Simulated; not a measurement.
## H_i (antibonding, by N) in BN (F-43m): charge-transition levels and formation energies

Aim: at which Fermi levels does H_i (antibonding, by N) in BN (F-43m) change its charge? The model is a cell of 128 host atoms with 1 H put in.

Main program and level: unnamed code; place-levels on r2SCAN runs: charge-transition levels and formation energies with image-charge correction and potential alignment at the atomic sites.

## Step 1: Starting point

The cell holds 129 atoms: 64 B, 64 N and 1 H. Its edges and angles: a = 10.210 Å, b = 10.210 Å, c = 10.210 Å, α = 60.0°, β = 60.0°, γ = 60.0°. It derives from BN (space group F-43m). Nearest the centre at fractional (0.354, 0.604, 0.604): H129 at 0.00 Å, N54 at 1.03 Å, B61 at 1.56 Å, B55 at 1.56 Å, B85 at 1.56 Å, N62 at 1.81 Å, N86 at 1.81 Å, N56 at 1.81 Å.

Known beforehand: the electronic dielectric constant, 4.61, and the static one, 6.79, computed on the host (DFPT, PBEsol, on the LDA cell), and a cell off the functional's own equilibrium shifts the ionic part.

The cell's shortest repeat is 10.2 Å.

## Step 2: The runs of each charge state

Levels follow from differences of total energies between charge states, each relaxed by itself.

Each atom starts 0.05 Å or so off its site in a random direction: a symmetric start keeps its symmetry, and would miss off-centre moves and Jahn–Teller distortions. Forces are taken at the zone centre alone. The cell holds 1 electron more than the neutral one, with a uniform background that keeps it neutral on the whole.

The sampling was tested on the host first: at the k-points planned (1x1x1 Gamma-centred) its energy lies 0.038 eV an atom from the dense-mesh value, so the final energies take a denser sampling.

One of the inputs; charge, spin and start change from state to state.

qm1.relax/input.yaml reads:

```yaml
crystal:
  lattice:
    - [0.0, 1.8048652, 1.8048652]
    - [1.8048652, 0.0, 1.8048652]
    - [1.8048652, 1.8048652, 0.0]
  atoms:
    - { symbol: B, position: [0.0, 0.0, 0.0] }
    - { symbol: "N", position: [0.25, 0.25, 0.25] }
  supercell: [4, 4, 4]
  defects:
    - { interstitial: { symbol: H, position: [0.35373, 0.60373, 0.60373] } }
total_charge: -1
basis:
  ecutwfc: 500
  xc_grid: 2
hamiltonian:
  xc: r2scan
kpoints:
  mp_grid: { grid: [1, 1, 1] }
scf:
  occupations: { method: fixed }
  max_iter: 80
output:
  forces: true
  charged_corrections: { epsilon: 4.61, static_epsilon: 6.79 }
relax:
  f_tol: 0.02
  max_steps: 80
  random_displacement: { amplitude: 0.05, seed: 7459 }
checkpoint:
  write: "../qm1.relax.run"
  compress: false
  write_wavefunctions: true
  write_every: 100000
```

Run with:

```console
> dft run input.yaml --threads 10 --pin off --max-ram 37683MiB --backend cuda --events-out ev --progress --plain --runs-dir out
```

Defect states can disperse in a cell of this size, so the energy is taken again at a 2×2×2 shifted mesh, on the relaxed structure.

The run of this state that the levels use, under r2SCAN:

qm1.point/input.yaml reads:

```yaml
crystal:
  checkpoint: "../qm1.relax.run"
  host: checkpoint
total_charge: -1
basis:
  ecutwfc: 500
  xc_grid: 2
hamiltonian:
  xc: r2scan
kpoints:
  mp_grid: { grid: [2, 2, 2], shift: [0.5, 0.5, 0.5] }
scf:
  occupations: { method: fermi_dirac, width: 0.01 }
  max_iter: 80
output:
  forces: true
  eigenvalues: true
  charged_corrections:
    epsilon: 4.61
    static_epsilon: 6.79
    defect_position: [0.35373, 0.60373, 0.60373]
  eigenstates: { localisation: true }
  populations: true
  band_densities: [{ bands: [v1, v1] }, { bands: [c1, c1] }]
  write_density: true
  write_potential: true
  volumetric_format: npy
  elf: true
checkpoint:
  read: "../qm1.relax.run"
  write: "../qm1.point.run"
  compress: false
  write_wavefunctions: false
  write_every: 100000
```

Relaxations under r2SCAN at the zone centre alone; times on 1 × NVIDIA H100 80GB HBM3 with 10 threads of AMD EPYC 7R13 (Zen 3), shared host:

| charge | moment (μB) | occupations | outcome | steps | largest displacement against the far atoms (Å) | time |
| --- | --- | --- | --- | --- | --- | --- |
| −1 | 0 | fixed | converged | 15 | 1.07 | 16 s |
| 0 | 1 | fixed | converged | 12 | 1.05 | 19 s |
| +1 | 0 | fixed | converged | 11 | 0.59 | 13 s |

Single points under r2SCAN at a 2×2×2 shifted mesh; times on 1 × NVIDIA H100 80GB HBM3 with 10 threads of AMD EPYC 7R13 (Zen 3), shared host:

| charge | moment (μB) | occupations | outcome | time |
| --- | --- | --- | --- | --- |
| −1 | 0 | fermi-dirac | converged | 6.5 s |
| 0 | 1 | fermi-dirac | converged | 11 s |
| +1 | 0 | fermi-dirac | converged | 5.2 s |

Distances (Å) from H129 to the nearest atoms after relaxation with r2SCAN:

```csv
charge,moment (μB),1.,2.,3.,4.,5.,6.
−1,0,N 1.03,B 1.41,N 2.03,N 2.03,N 2.03,B 2.03
0,1,N 1.03,B 1.33,B 2.00,B 2.00,B 2.00,N 2.06
+1,0,N 1.00,B 1.40,N 1.74,B 1.86,B 1.86,N 2.25
```

## Step 3: place-levels, r2SCAN

A charged cell interacts with its images and the background, and its potential has another zero than the host's. place-levels removes the first by a point-charge model, screened by the static dielectric constant since the ions have relaxed around the charge, and the second by comparing potentials at atoms far from the defect.

The host is a run of the defect-free crystal in the same cutoffs, grids and k-points, so that basis and sampling errors cancel in part in the differences. Its band edges come from a run of the primitive cell that searches the zone for them. Chemical potentials are energies per atom of H (H2 molecule), run with the same functional and cutoff.

levels.point.yaml reads:

```yaml
host:
  run: host.point.run
  levels_from: { run: edges.point.run }
states: [qm1.point.run, q0_M1.point.run, qp1.point.run]
geometry_from:
  qm1.point.run: qm1.relax.run
  q0_M1.point.run: q0_M1.relax.run
  qp1.point.run: qp1.relax.run
chemical_potentials:
  H:
    energy: -15.945667
    dataset: "<sha256 of the dataset>"
epsilon: 4.61
static_epsilon: 6.79
vertical:
  - { from: qm1.point.run, to: qm1.point_neutral.run }
  - { from: qp1.point.run, to: qp1.point_neutral.run }
```

Run with:

```console
> dft place-levels levels.point.yaml -- --threads 10 --pin off --max-ram 37683MiB
```

Numbers of over 12 decimals in the logs are rounded to 6 here.

Output:

```text
[... repeated set-up lines and file paths are left out, and long positions are rounded to six places ...]
(+1/0) 3.285 eV above the valence edge, 1.717 eV under the conduction edge
(0/-1) 5.008 eV above the valence edge, in the conduction band
formation energy of charge +1: +2.005 eV with the Fermi level at the valence edge
formation energy of charge 0: +5.290 eV with the Fermi level at the valence edge
formation energy of charge -1: +10.298 eV with the Fermi level at the valence edge
vertical -1 to 0: no energy, since no alignment is typed
  the change from vertical[0].from (qm1.point.run) to vertical[0].to (qm1.point_neutral.run): by its potential at epsilon 4.61 it stands at 0.223 0.473 0.893, with an rms radius of about 2.3 Å (1.2 1.2 1.5 Å across the planes of the cell's vectors); [...]
vertical +1 to 0: no energy, since no alignment is typed
  the change from vertical[1].from (qp1.point.run) to vertical[1].to (qp1.point_neutral.run): by its potential at epsilon 4.61 it stands at 0.554 0.500 0.500, with an rms radius of about 1.8 Å (1.3 0.9 0.9 Å across the planes of the cell's vectors); [...]
  edges by r2scan of host.levels_from (edges.point.run), its mesh sampled to repeats of 33.18 Å (the valence edge +0.107 eV and the conduction edge -0.340 eV from those of the host's own run), gap 5.003 eV; the host is sampled to repeats of 20.42 Å
  the defect's cells are sampled to repeats of 20.42 Å, like sampling
  charge +1: -34841.4534 eV with its correction of +0.353 eV, at epsilon 6.79, aligned at sites: -0.0051 eV, mean over 38 atomic sites at or beyond 5.10 Å from the defect at [0.3537, 0.6037, 0.6037], with +0.006041 for the charge's moments and without [...]
  charge 0: +0.000 eV for its dipole among its images, +0.000 omitted
  charge -1: -34811.0015 eV with its correction of +0.231 eV, at epsilon 6.79, aligned at sites: +0.1056 eV, mean over 38 atomic sites at or beyond 5.10 Å from the defect at [0.3537, 0.6037, 0.6037], with -0.014012 for the charge's moments and without [...]
  of states[1] (q0_M1.point.run): stability_check_not_made
  of states[0] (qm1.point.run): it parts from the run at its places by a charge that spreads by about 1.5 Å along one vector (1.4 Å or more is wide), by its potential at epsilon 4.61, taken for that of held ions (one typed too small widens it), where the cell [...]
  of vertical[0].from (qm1.point.run): it parts from the run at its places by a charge that spreads by about 1.5 Å along one vector (1.4 Å or more is wide), by its potential at epsilon 4.61, taken for that of held ions (one typed too small widens it), where [...]
  of vertical[0].to (qm1.point_neutral.run): stability_check_not_made
  of vertical[1].to (qp1.point_neutral.run): stability_check_not_made
```

Elapsed: 0.56 s, on 10 threads of AMD EPYC 7R13 (Zen 3), shared host.

Levels between the charges placed, in eV above the valence top:

```
        gap (eV)  (+1/0)  (0/−1)
r2SCAN      5.00    3.29    5.01
```

Corrections by state:

| charge | moment (μB) | image terms and alignment (eV) | band filling (eV) | ε used | over the lowest of its charge, as the program ranks them, band filling apart (eV) |
| --- | --- | --- | --- | --- | --- |
| +1 | 0.0 | 0.353 | - | 6.79 | 0.000 |
| 0 | 1.0 | 0.000 | - | - | 0.000 |
| −1 | 0.0 | 0.231 | - | 6.79 | 0.000 |

The charged structures listed were also run neutral, and place-levels reads from each pair, by the potential or the spins, how wide the charge is by which they differ; that can be the carrier of either run.

| charge | rms radius (Å) | spread where it is widest against the cell (Å) | wide from (Å) | reading |
| --- | --- | --- | --- | --- |
| +1 | 1.8 | 1.28 | 1.44 | narrow |
| −1 | 2.3 | 1.51 | 1.44 | wide |

The neutral runs of these pairs need not share the spin of the lowest neutral state, and very wide values only mean spread over the cell.

From the program's caveats on the states, each cut to its opening words:

- charge 0 (1 μB): flagged: stability check not made
- charge −1: it parts from the run at its places by a charge that spreads by about 1.5 Å along one vector (1.4 Å or more is wide), by its potential at epsilon 4.61, taken [...]
- charge −1: the host's ions (past the first shell or, of a walk that freed a part, those that it held) aren't shown at rest: they stand up to 0.070 Å off their sites, 0.64 [...]

The host's formation energy from the elements is -1.320 eV per atom; it sets how far the chemical potentials can move.

Limit set by the element alone; other compounds of these elements are not counted. Chemical potentials from the elements' reference states: B 0.00 eV, N -2.64 eV, H 0.00 eV. Formation energies (B-rich), with the Fermi level at the valence top and at the conduction bottom (gap 5.00 eV):

```
charge  at valence top (eV)  at conduction bottom (eV)  correction included (eV)
    +1                 2.00                       7.01                      0.35
     0                 5.29                       5.29                      0.00
    −1                10.30                       5.30                      0.23
```

Fermi level (eV), lowest formation energy (eV) and a bar from the least value:
```
     0.00       2.00 
     0.45       2.46 ####
     0.91       2.91 ########
     1.36       3.37 ############
     1.82       3.82 #################
     2.27       4.28 #####################
     2.73       4.74 #########################
     3.19       5.19 #############################
     3.64       5.29 ##############################
     4.09       5.29 ##############################
     4.55       5.29 ##############################
     5.00       5.29 ##############################
```

Limit set by the element alone; other compounds of these elements are not counted. Chemical potentials from the elements' reference states: N 0.00 eV, B -2.64 eV, H 0.00 eV. Formation energies (N-rich), with the Fermi level at the valence top and at the conduction bottom (gap 5.00 eV):

| charge | at valence top (eV) | at conduction bottom (eV) | correction included (eV) |
| --- | --- | --- | --- |
| +1 | 2.00 | 7.01 | 0.35 |
| 0 | 5.29 | 5.29 | 0.00 |
| −1 | 10.30 | 5.30 | 0.23 |

```json
{"Fermi level (eV)": "0.00", "lowest formation energy (eV)": "2.00"}
{"Fermi level (eV)": "0.45", "lowest formation energy (eV)": "2.46"}
{"Fermi level (eV)": "0.91", "lowest formation energy (eV)": "2.91"}
{"Fermi level (eV)": "1.36", "lowest formation energy (eV)": "3.37"}
{"Fermi level (eV)": "1.82", "lowest formation energy (eV)": "3.82"}
{"Fermi level (eV)": "2.27", "lowest formation energy (eV)": "4.28"}
{"Fermi level (eV)": "2.73", "lowest formation energy (eV)": "4.74"}
{"Fermi level (eV)": "3.19", "lowest formation energy (eV)": "5.19"}
{"Fermi level (eV)": "3.64", "lowest formation energy (eV)": "5.29"}
{"Fermi level (eV)": "4.09", "lowest formation energy (eV)": "5.29"}
{"Fermi level (eV)": "4.55", "lowest formation energy (eV)": "5.29"}
{"Fermi level (eV)": "5.00", "lowest formation energy (eV)": "5.29"}
```

## Step 4: Effect of the sampling

The relaxations' own energies give the levels at their sampling, for comparison.

levels.relax_mesh.yaml reads:

```yaml
host:
  run: host.relax.run
  levels_from: { run: edges.relax.run }
states: [qm1.relax.run, q0_M1.relax.run, qp1.relax.run]
chemical_potentials:
  H:
    energy: -15.945667
    dataset: "<sha256 of the dataset>"
```

Run with:

```console
> dft place-levels levels.relax_mesh.yaml -- --threads 10 --pin off --max-ram 37683MiB
```

Output:

```text
(+1/0) 3.069 eV above the valence edge, 1.934 eV under the conduction edge
(0/-1) 4.518 eV above the valence edge, 0.485 eV under the conduction edge
formation energy of charge +1: +2.005 eV with the Fermi level at the valence edge
formation energy of charge 0: +5.074 eV with the Fermi level at the valence edge
formation energy of charge -1: +9.592 eV with the Fermi level at the valence edge
  edges by r2scan of host.levels_from (edges.relax.run), its mesh sampled to repeats of 33.18 Å (the valence edge -0.033 eV and the conduction edge -0.010 eV from those of the host's own run), gap 5.003 eV; the host is sampled to repeats of 10.21 Å
[... the lines on each state left out ...]
```

Elapsed: 0.21 s, on 10 threads.

Levels between neighbouring charges, in eV above the valence top:

```
                       gap (eV)  (+1/0)  (0/−1)
the zone centre alone      5.00    3.07    4.52
 a 2×2×2 shifted mesh      5.00    3.29    5.01
```

Going from the zone centre alone to a 2×2×2 shifted mesh moves the levels that carry no band-filling term by up to 0.49 eV and formation energies against the elements by up to 0.71 eV.

## Step 5: Results

| Item | Value |
| --- | --- |
| gap of the host | 5.00 eV (r2SCAN) |
| level (plus 1/0) | 3.29 eV above the valence top |
| level (0/minus 1) | 5.01 eV above the valence top, at the conduction bottom |
| lowest of the charges placed, just above the valence top (0.02 eV) | +1 |
| lowest of the charges placed, just below the conduction bottom (0.02 eV) | 0 |
| lowest formation energy at mid-gap of the charges run, B-rich | 4.51 eV |
| lowest formation energy at mid-gap of the charges run, N-rich | 4.51 eV |

**Reading.** Of the charges placed (−1, 0 and +1), the lowest changes at 3.29 eV (+1/0) above the valence top, in a gap of 5.00 eV. (0/−1) lies 0.00 eV from a band edge, less than the doubt on such levels. Charges above +1 were not placed, so these runs say nothing of levels that involve them. States placed: +1 at 0 μB; 0 at 1 μB; −1 at 0 μB. Other spin states or structures, where not listed, weren't placed. At charge −1 and 0 the atom put in ends up to 1.1 Å from its starting place, so the name tells the start alone and the levels can join different sites. H is taken at its element; compounds, which aren't counted here, bound the chemical potentials and would shift these formation energies. Going from the zone centre alone to a 2×2×2 shifted mesh moves the levels that carry no band-filling term by up to 0.49 eV and formation energies against the elements by up to 0.71 eV. Limits: r2SCAN makes the gap too small and tends to spread out bound carriers; where a gas molecule sets a chemical potential or the host's formation energy, its binding is uncorrected; force components of up to 0.39 eV/Å remain in a run at the final settings.

[Logs are printed without paths, hosts, clocks, repeated set-up lines and the standing remarks that a program may print on its own settings, such as how far it seeks lower states.]

[Hosts, paths, dates, database ids (printed as entryN), source tags and the programs' standing remarks are cut or masked in the printed files.]

[Where a table of states has a column of steps, it counts the stored structures, which are thinned; the runs took as many ionic steps or more.]

[A defect's name tells the site on which it was built; relaxed atoms can leave that site.]

[For some hosts the program warned that the k-mesh of the response run may be too coarse for force constants and the static dielectric constant; such warnings are not shown here.]
